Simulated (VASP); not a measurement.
# AlGaN2 (P3m1) in VASP: settings compared, part 2 of 2

VASP 6.6.1.

### Step 3. Relaxation of cell and atoms, PBEsol

File INCAR:

```
SYSTEM = AlGaN2
PREC = Accurate ; ENCUT = 200
EDIFF = 1E-6 ; ISMEAR = 0
SIGMA = 0.02 ; LREAL = .FALSE.
LASPH = .TRUE. ; NELM = 100
ALGO = Normal ; ISIF = 3
LWAVE = .FALSE. ; LCHARG = .FALSE.
GGA = PS ; IBRION = 2
NSW = 40 ; EDIFFG = -0.01
```

File KPOINTS:

```
Automatic mesh
0
G
  9 9 5
  0 0 0
```

File POSCAR:

```
AlGaN2
1.0
    3.1668909200      0.0000000000      0.0000000000
   -1.5834454600      2.7426079800      0.0000000000
    0.0000000000      0.0000000000      5.0783767300
Ga Al N
1 1 2
Direct
    0.6666666700      0.3333333300      0.4992870000
    0.3333333300      0.6666666700      0.9992870000
    0.6666666700      0.3333333300      0.8807130000
    0.3333333300      0.6666666700      0.3807130000
```

Potentials or basis: VASP PAW PBE potentials, release 64 (Ga_d, Al, N).

Run with:

```sh
$ cat potpaw_PBE.64/Ga_d/POTCAR potpaw_PBE.64/Al/POTCAR potpaw_PBE.64/N/POTCAR > POTCAR
$ mpirun -np 1 vasp_std > vasp.out
```

OUTCAR:

```text
SYSTEM = AlGaN2
   PREC = Accurate
   ENCUT = 200
   EDIFF = 1E-6
   ISMEAR = 0
   LREAL = .FALSE.
   LASPH = .TRUE.
   NELM = 100
   ISIF = 3
   GGA = PS
   IBRION = 2
   NSW = 40
   EDIFFG = -0.01

 ion  position               nearest neighbor table
   1  0.667  0.333  0.499-   4 1.93   4 1.93   4 1.93   3 1.94   2 3.13   2 3.13   2 3.13   2 3.13
                             2 3.13   2 3.13
   2  0.333  0.667  0.999-   3 1.93   3 1.93   3 1.93   4 1.94   1 3.13   1 3.13   1 3.13   1 3.13
                             1 3.13   1 3.13
   3  0.667  0.333  0.881-   2 1.93   2 1.93   2 1.93   1 1.94
   4  0.333  0.667  0.381-   1 1.93   1 1.93   1 1.93   2 1.94

  LATTYP: Found a hexagonal cell.
 ALAT       =     3.1668909200
 C/A-ratio  =     1.6035843540

  Lattice vectors:

 A1 = (   3.1668909200,   0.0000000000,   0.0000000000)
 A2 = (  -1.5834454600,   2.7426079800,   0.0000000000)
 A3 = (   0.0000000000,   0.0000000000,   5.0783767300)

Analysis of symmetry for initial positions (statically):
=====================================================================
 Subroutine PRICEL returns:
 Original cell was already a primitive cell.

 Routine SETGRP: Setting up the symmetry group for a
 hexagonal supercell.

 Subroutine GETGRP returns: Found  6 space group operations
 (whereof  6 operations were pure point group operations)
 out of a pool of 24 trial point group operations.

The static configuration has the point symmetry C_3v.

Analysis of symmetry for dynamics (positions and initial velocities):
=====================================================================
 Subroutine PRICEL returns:
 Original cell was already a primitive cell.

 Routine SETGRP: Setting up the symmetry group for a
 hexagonal supercell.

 Subroutine GETGRP returns: Found  6 space group operations
 (whereof  6 operations were pure point group operations)
 out of a pool of 24 trial point group operations.

The dynamic configuration has the point symmetry C_3v.

 Subroutine INISYM returns: Found  6 space group operations
 (whereof  6 operations are pure point group operations),
 and found     1 'primitive' translations

----------------------------------------------------------------------------------------

                                     Primitive cell

  volume of cell :      44.1084

  direct lattice vectors                    reciprocal lattice vectors
     3.166890920  0.000000000  0.000000000     0.315767112  0.182308228  0.000000000
    -1.583445460  2.742607980  0.000000000     0.000000000  0.364616455  0.000000000
     0.000000000  0.000000000  5.078376730     0.000000000  0.000000000  0.196913316

  length of vectors
     3.166890920  3.166890913  5.078376730     0.364616455  0.364616455  0.196913316

  position of ions in fractional coordinates (direct lattice)
     0.666666670  0.333333330  0.499287000
     0.333333330  0.666666670  0.999287000
     0.666666670  0.333333330  0.880713000
     0.333333330  0.666666670  0.380713000

  ion indices of the primitive-cell ions
   primitive index   ion index
                 1           1
                 2           2
                 3           3
                 4           4

----------------------------------------------------------------------------------------

 KPOINTS: Automatic mesh

Automatic generation of k-mesh.
 Grid dimensions read from file:
 generate k-points for:    9    9    5

[... 58 lines left out ...]
   LNONCOLLINEAR =      F non collinear calculations
   LSORBIT =      F    spin-orbit coupling
   LASPH  =      T    aspherical Exc in radial PAW
   ENCUT  =  200.0 eV  14.70 Ry    3.83 a.u.   3.65  3.65  5.86*2*pi/ulx,y,z
   NELM   =    100;   NELMIN=  2; NELMDL= -5     # of ELM steps
   EDIFF  = 0.1E-05   stopping-criterion for ELM
   LREAL  =      F    real-space projection
   EDIFFG = -.1E-01   stopping-criterion for IOM
   NSW    =     40    number of steps for IOM
   IBRION =      2    ionic relax: 0-MD 1-quasi-New 2-CG
   NFREE  =      1    steps in history (QN), initial steepest desc. (CG)
   ISIF   =      3    stress and relaxation
   ISYM   =      2    0-nonsym 1-usesym 2-fastsym
   POTIM  = 0.5000    time-step for ionic-motion
   TEBEG  =    0.0;   TEEND  =   0.0 temperature during run
   PSTRESS=    0.0 pullay stress
   NELECT =      26.0000    total number of electrons
   NUPDOWN=      -1.0000    fix difference up-down
   EMIN   =  10.00;   EMAX   =-10.00  energy-range for DOS
   EFERMI =   0.00;   METHOD = LEGACY
   ISMEAR =     0;   SIGMA  =   0.02  broadening in eV -4-tet -1-fermi 0-gaus
   EFERMI_NEDOS =   21; number of points for ismear=-14 and -15
   IALGO  =     38    algorithm
   IMIX   =      4    mixing-type and parameters
     AMIX     =   0.40;   BMIX     =  1.00
     AMIX_MAG =   1.60;   BMIX_MAG =  1.00
  volume/ion in A,a.u.               =      11.03        74.41
  Fermi-wavevector in a.u.,A,eV,Ry     =   1.372646  2.593926 25.635530  1.884158
  Thomas-Fermi vector in A             =   2.498235
   LORBIT       =      0    0 simple, 1 ext, 2 COOP (PROOUT), +10 PAW based schemes
   GGA     = PS    functional components
   LHFCALC =     F    Hartree Fock is set to
   AEXX    =    0.0000 exact exchange contribution
   IVDW    =     0    specifies the selected vdW correction
   LEPSILON=     F    determine dielectric tensor
   LRPA    =     F    only Hartree local field effects (RPA)
 conjugate gradient relaxation of ions
 non-spin polarized calculation
 Gauss-broadening in eV      SIGMA  =   0.02
  energy-cutoff  :      200.00
  volume of cell :       44.11
 maximum number of plane-waves:       300
 NGX is ok and might be reduce to    16
   NGX =  7   NGY =  7   NGZ = 11

--------------------------------------- Ionic step        1  -------------------------------------------

 number of electron      25.9999904 magnetization

 Free energy of the ion-electron system (eV)
  ---------------------------------------------------
  ext. energy  EPLUGINS =         0.00000000
  ---------------------------------------------------
  free energy    TOTEN  =       -28.64649820 eV

  energy without entropy =      -28.64649820  energy(sigma->0) =      -28.64649820

------------------------ aborting loop because EDIFF is reached ----------------------------------------

  FORCE on cell =-STRESS in cart. coord.  units (eV):
  Direction    XX          YY          ZZ          XY          YZ          ZX
  --------------------------------------------------------------------------------------
  -------------------------------------------------------------------------------------
  Total      -27.3958798    -27.3958796    -26.8263478      0.0000000      0.0000000      0.0000000
  in kB     -995.1168466   -995.1168410   -974.4293971      0.0000000      0.0000000      0.0000000
  external PRESSURE =    -988.2210283 kB  Pullay stress =       0.0000000 kB
[... 25 lines left out ...]
--------------------------------------- Ionic step        2  -------------------------------------------

 number of electron      26.0000003 magnetization

 E-fermi :  30.2407     XC(G=0): -18.7375

 val. band max:       30.0098850403   @ k =   0.0000   0.0000   0.0000
 cond. band min:      30.4175357830   @ k =   0.3333   0.3333   0.0000
 fundamental gap:      0.4076507427
 Fermi energy:        30.2406587138

 k-point     1 :       0.0000    0.0000    0.0000
  band No.  band energies     occupation
      1      -2.5266      2.00000
      2       3.1138      2.00000
      3       6.6624      2.00000
      4       6.6624      2.00000
      5       8.9066      2.00000
      6      10.5262      2.00000
[... 540 lines left out ...]
  FREE ENERGIE OF THE ION-ELECTRON SYSTEM (eV)
  ---------------------------------------------------
  free  energy   TOTEN  =       -31.3973679011 eV

  energy  without entropy=      -31.3973679011  energy(sigma->0) =      -31.39736790

[... ionic steps 4 to 10 ...]

--------------------------------------- Ionic step       11  -------------------------------------------

 number of electron      26.0000012 magnetization

------------------------ aborting loop because EDIFF is reached ----------------------------------------
[... 71 lines left out ...]
--------------------------------------- Ionic step       13  -------------------------------------------

 number of electron      26.0000012 magnetization

 Free energy of the ion-electron system (eV)
  ---------------------------------------------------
  ext. energy  EPLUGINS =         0.00000000
  ---------------------------------------------------
  free energy    TOTEN  =       -31.81415487 eV

  energy without entropy =      -31.81415487  energy(sigma->0) =      -31.81415487

 E-fermi :   8.4646     XC(G=0): -12.6748

 val. band max:        8.3836323488   @ k =   0.0000   0.0000   0.0000
 cond. band min:      12.5103772774   @ k =   0.0000   0.0000   0.0000
 fundamental gap:      4.1267449286
 Fermi energy:         8.4645503368

 k-point     1 :       0.0000    0.0000    0.0000
  band No.  band energies     occupation
      1      -9.5575      2.00000
      2      -7.4717      2.00000
      3      -5.1660      2.00000
      4      -5.1660      2.00000
      5      -4.6329      2.00000
      6      -4.6329      2.00000
[... 502 lines left out ...]
  FREE ENERGIE OF THE ION-ELECTRON SYSTEM (eV)
  ---------------------------------------------------
  free  energy   TOTEN  =       -31.8141548738 eV

  energy  without entropy=      -31.8141548738  energy(sigma->0) =      -31.81415487

 reached required accuracy - stopping structural energy minimisation
```

OSZICAR:

```text
N       E                     dE             d eps       ncg     rms          rms(c)
DAV:   1     0.827233923501E+02    0.82723E+02   -0.80567E+03  1828   0.108E+03
DAV:   2    -0.251339098907E+02   -0.10786E+03   -0.10414E+03  2011   0.243E+02
DAV:   3    -0.305605579742E+02   -0.54266E+01   -0.54112E+01  2138   0.596E+01
[... 115 lines left out ...]
DAV:   2    -0.318141557374E+02    0.17292E-06   -0.34351E-05  2368   0.622E-02    0.725E-03
DAV:   3    -0.318141548210E+02    0.91641E-06   -0.29279E-06  1546   0.235E-02
  12 F= -.31814155E+02 E0= -.31814155E+02  d E =-.115675E-04
       N       E                     dE             d eps       ncg     rms          rms(c)
DAV:   1    -0.318141548610E+02    0.87640E-06   -0.85319E-07   954   0.109E-02    0.126E-03
DAV:   2    -0.318141548738E+02   -0.12739E-07   -0.15174E-07   871   0.477E-03
  13 F= -.31814155E+02 E0= -.31814155E+02  d E =-.116202E-04
```

Wall time 34 s (1 thread of Intel Xeon 6975P-C (Granite Rapids), shared host); peak memory 0.13 GiB.

The run converged, but a check on its numbers failed (symmetry, net force, bounds or a known fault of this set-up), so they aren't taken as properties of the crystal.

Caveat: the cutoff lies under the usual one of these potentials, so the numbers hold a large basis-set error; the volume moved by over 15 % at a fixed basis, so the end points are rough; the PAW data sets were made with another functional, which shifts forces and pressure a little.

### Step 4. Relaxation of cell and atoms, PBEsol

File INCAR:

```
PREC = Accurate
ENCUT = 600
EDIFF = 1E-6
ISMEAR = 0
SIGMA = 0.02
LREAL = F
LASPH = T
NELM = 100
ALGO = Fast
ISIF = 3
LWAVE = F
LCHARG = F
GGA = PS
IBRION = 2
NSW = 40
EDIFFG = -0.01
```

File KPOINTS:

```
regular mesh
0
Gamma
  3 3 2
```

POSCAR is that of step 3.

Run with:

```sh
$ cat potpaw_PBE.64/Ga_d/POTCAR potpaw_PBE.64/Al/POTCAR potpaw_PBE.64/N/POTCAR > POTCAR
$ mpirun -np 1 vasp_std > vasp.out
```

Wall time 22 s (1 thread of Intel Xeon 6975P-C (Granite Rapids), shared host); peak memory 0.18 GiB.

It converged, with:

* Free energy: -28.5105 eV
* Relaxed volume: 10.92 Å³/atom
* Relaxed cell: a = 3.155 Å, b = 3.155 Å, c = 5.067 Å, α = 90.00°, β = 90.00°, γ = 120.00°
* Space group after relaxing (to 0.05 Å): P3m1 (No. 156)
* Energy gained by relaxing: 9.9 meV/atom
* Ionic steps: 6
* Pressure after relaxing: 0.0 GPa
* Largest force after relaxing: 0.010 eV/Å
* Band gap on the k mesh: 2.83 eV, direct

Forces on the atoms (eV/Å):
```
Ga   0.000  0.000 -0.002
Al   0.000  0.000  0.010
N    0.000  0.000 -0.006
N    0.000  0.000 -0.002
```

Stress tensor (GPa, compression positive):
```
-0.03  0.00  0.00
 0.00 -0.03  0.00
 0.00  0.00  0.06
```

The path:
```tsv
step	energy change (eV)	largest force (eV/Å)	pressure (GPa)	volume (Å³)
1	0.0000	0.9494	-1.69	44.11
2	-0.0377	0.1369	1.30	43.37
3	-0.0390	0.0453	0.84	43.48
4	-0.0393	0.0429	-0.70	43.81
5	-0.0397	0.0165	-0.04	43.67
6	-0.0397	0.0097	0.00	43.67
```

Final structure:
```
CELL_PARAMETERS angstrom
3.15452 0.00000 0.00000
-1.57726 2.73189 0.00000
0.00000 0.00000 5.06702
ATOMIC_POSITIONS crystal
Ga 0.66667 0.33333 0.50092
Al 0.33333 0.66667 0.99843
N 0.66667 0.33333 0.88804
N 0.33333 0.66667 0.37262
```

Levels at points of the mesh, in eV from the valence-band top:
```
           k point  band 10  band 11  band 12  band 13  band 14  band 15  band 16  band 17
(0.00, 0.00, 0.00)    -1.16    -0.06     0.00     0.00     2.83     5.34     9.67    10.32
(0.00, 0.00, 0.50)    -0.96    -0.96    -0.22    -0.22     4.82     5.54     8.90     9.50
```

Caveat: the k mesh is coarse (spacing up to 0.76 Å⁻¹), so the values aren't converged; the PAW data sets were made with another functional, which shifts forces and pressure a little.
